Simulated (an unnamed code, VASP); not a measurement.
Two plane-wave programs on SiO2

```
Si O
1.0
     2.68853    0.00000    0.00000
    -1.34426    2.32833    0.00000
     0.00000    0.00000   32.00000
Si O
1 2
Direct
  0.00000 0.00000 0.50000
  0.33333 0.66667 0.52868
  0.66667 0.33333 0.47132
```

The cell was built by a generator and needn't be a form met in nature.

Alike in both runs: functional PBE; dispersion D3(BJ); k mesh 9 × 9 × 1; occupations gaussian, width 0.02 eV; no spin polarisation.

The unnamed code relaxed the structure, and its values are those at the end. VASP's run is a single point on that final structure, the one shown.

|  | VASP | unnamed code |
| --- | --- | --- |
| version | VASP 6.6.1 | unnamed code |
| potentials or method | VASP PAW PBE potentials, release 64 (Si, O) | scalar-relativistic, plane waves, PAW |
| plane-wave cutoff (eV) | 520 | 420 |
| valence electrons in the cell | 16 | 16 |

|  | VASP | unnamed code | unnamed code less VASP |
| --- | --- | --- | --- |
| gap on the k mesh at the Fermi level (eV) | 6.72 | 6.75 | +0.023 |
| least direct gap on the mesh (eV) | 7.28 | 7.29 | +0.015 |
| rms of the force components (eV/Å) | 0.006 | 0.000 | -0.0062 |
